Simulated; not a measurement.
## Energy, volume and coordination in Te4O

Computed with an electronic-structure code, DFT PBE, scalar-relativistic, plane waves, PAW. Settings: cutoff 420 eV, Γ-centred meshes spaced at most about 0.3 Å⁻¹, and about 0.25 Å⁻¹ or finer for metals (2π included), Gaussian smearing. No spin polarisation.

All energies are static (0 K, no zero-point motion). Rows are sorted by volume; energies count from the lowest form computed. Coordination counts Te atoms around O (those within 1.25 times the shortest such distance or 1.15 times the sum of covalent radii). The table shows 7 of 13 forms computed.

```csv
row,form,source,atoms,coordination,V (Å³/atom),gap on mesh (eV),ΔE (meV/atom)
1,P-43m,invented,5,O 4,24.7,0,250
2,I-43m,invented,5,O 4,26.4,0,197
3,I4/mmm,invented,5,O 2,28.4,0,119
4,P4/mmm,invented,5,O 2,28.5,0,0
5,C2/m,invented,5,O 2,28.7,0,?
6,P-62m,invented,5,O 5,30.6,0,411
7,F-43m,invented,5,O 4,45.6,0,322
```

The cell of row 5:

```
CELL_PARAMETERS angstrom
3.15535 -3.93400 0.00000
3.15535 3.93400 0.00000
-2.33938 0.00000 5.77462
ATOMIC_POSITIONS crystal
Te 0.76246 0.76246 0.14396
Te 0.23754 0.23754 0.85604
Te 0.71435 0.28564 0.50000
Te 0.28564 0.71435 0.50000
O 0.00000 0.00000 0.00000
```

Question: Estimate the missing energy, and say where the row ranks.

Answer: 217 meV/atom, which puts it above row 2 and below row 1. Counting Te atoms around O, row 5 and the lowest form (row 4) both have O 2.

An observed structure of this formula, if there is one, may be missing.

The k mesh leaves some 4 meV/atom of noise in the energy of each metallic cell. No dispersion correction is applied, so the spacing and binding between layers, chains or molecules are poorly described (P4/mmm), and this can change margins and order among such cells. These runs have no spin–orbit coupling, which can matter for Te. Cells relaxed within their symmetry can be saddle points. Some candidate types were left out of the draw beforehand, so a known form may be missing.
